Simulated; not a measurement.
These are results of DFT PBE, scalar-relativistic, plane waves, PAW, not measurements. Settings: cutoff 420 eV, Γ-centred meshes spaced at most about 0.3 Å⁻¹, and about 0.25 Å⁻¹ or finer for metals (2π included), Gaussian smearing. Spin is collinear in cells that carry moments; the others ran without spin or lost their moments.

Each guess is relaxed in cell and atoms at zero pressure, on a coarse mesh first where it starts far from rest and then on a converged one. The steps can't lower the symmetry of the start, but it can rise. Energies are static (0 K, no zero-point motion).

Two unrelaxed guesses for TiTeAs3:

A.

Space group P-6m2 (No. 187). a = 4.683 Å, b = 4.683 Å, c = 5.852 Å, α = 90.00°, β = 90.00°, γ = 120.00°
```tsv
atom	site	symmetry	x	y	z
Ti	1a	-6m2	0.0000	0.0000	0.0000
Te	1f	-6m2	0.6667	0.3333	0.5000
As	2h	3m.	0.3333	0.6667	0.7450
As	1b	-6m2	0.0000	0.0000	0.5000
```

B.

Space group Pmmm (No. 47). a = 3.174 Å, b = 4.772 Å, c = 7.600 Å, α = 90.00°, β = 90.00°, γ = 90.00°
| atom | site | symmetry | x | y | z |
| --- | --- | --- | --- | --- | --- |
| Ti | 1h | mmm | 0.5000 | 0.5000 | 0.5000 |
| Te | 1b | mmm | 0.5000 | 0.0000 | 0.0000 |
| As | 2t | mm2 | 0.5000 | 0.5000 | 0.7881 |
| As | 1c | mmm | 0.0000 | 0.0000 | 0.5000 |

Task: Where do they end, and which end is lower?

Result: B ends lower, by 279 meV/atom. A: P-6m2 at 22.2 Å³/atom → P-6m2 at 23.0 Å³/atom; B: Pmmm at 23.0 Å³/atom → Pmmm at 23.0 Å³/atom. Counting As atoms around Te and Ti (those within 1.25 times the shortest such distance or 1.15 times the sum of covalent radii, 1.27 where that leaves under three; a plus sign parts nearer from farther groups), the end of A has Ti 2+6, Te 3+6 and the end of B has Ti 6, Te 4. The end of A holds As–As pairs (shortest 2.32 Å); in the end of B the shortest As–As distance is 3.05 Å. End of A. Conventional cell: a = 4.958 Å, c = 5.391 Å. Around Ti lie 2 As at 2.70 Å and 6 As at 3.09 Å; around Te lie 3 As at 2.86 Å and 6 As at 3.25 Å; As on a site of symmetry 3m has 1 As at 2.32 Å, 1 As at 3.07 Å, 3 Ti at 3.09 Å, 3 As at 3.25 Å and 3 Te at 3.25 Å; 1 more site not described. End of B. Conventional cell: a = 3.045 Å, b = 4.112 Å, c = 9.182 Å. Ti has 6 As at 2.56–2.62 Å and 2 Ti at 3.05 Å; Te is surrounded by 4 As at 2.85 Å and 2 Te at 3.05 Å; As on a site of symmetry mm2 has 1 Ti at 2.62 Å, 2 Te at 2.85 Å and 2 As at 3.05 Å; 1 more site not described.

Ends held by symmetry can be saddle points. These runs have no spin–orbit coupling, which can matter for Te. Another magnetic order may lie lower.
